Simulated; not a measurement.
Theory: DFT PBE, scalar-relativistic, plane waves, PAW. All cells share a 420 eV cutoff and Γ-centred k meshes spaced at most about 0.3 Å⁻¹ (2π included). No spin polarisation in the final relaxations.

These are static total energies at zero pressure. All come from trial cells, and lower structures may exist.

Question: Which of these relaxed structures of MgCd3S4 is the lowest in energy?
A.

```
Mg Cd S
1.0
     5.86740    0.00000    0.00000
     0.00000    5.86740    0.00000
     0.00000    0.00000    5.86740
Mg Cd S
1 3 4
Direct
  0.50000 0.50000 0.50000
  0.00000 0.00000 0.50000
  0.00000 0.50000 0.00000
  0.50000 0.00000 0.00000
  0.74347 0.74347 0.74347
  0.74347 0.25653 0.25653
  0.25653 0.74347 0.25653
  0.25653 0.25653 0.74347
```

B.

```
Mg Cd S
1.0
     3.84419    0.00000    0.00000
     0.00000    3.84419    0.00000
     0.00000    0.00000   10.89387
Mg Cd S
1 3 4
Direct
  0.00000 0.00000 0.50000
  0.00000 0.00000 0.00000
  0.50000 0.50000 0.25263
  0.50000 0.50000 0.74737
  0.00000 0.00000 0.25618
  0.50000 0.50000 0.50000
  0.00000 0.00000 0.74382
  0.50000 0.50000 0.00000
```

Answer: A. It has Mg and Cd ordered on zinc blende sites, space group P-43m (No. 215); the next, B, with Mg and Cd ordered on rock salt sites, space group P4/mmm (No. 123), lies 112 meV/atom higher. Counting S atoms around Cd and Mg (those within 1.25 times the shortest such distance or 1.15 times the sum of covalent radii), the lowest has Mg 4, Cd 4 and the next has Mg 6, Cd 6.

Some candidate types were left out of the draw beforehand, so a known form may be missing.

Of two of the runs behind this (PBE cell relaxation; inputs of 8 atoms), the shorter took 25 s of wall time and the longer 65 s, on one thread of AMD EPYC 9R45 (Zen 5). Launch command: `dft run input.yaml --threads 1 --pin off --max-ram 2560MiB --backend cpu --events-out ev --progress --plain --runs-dir out`. The hosts were shared, so the times are rough. The program was a development build.
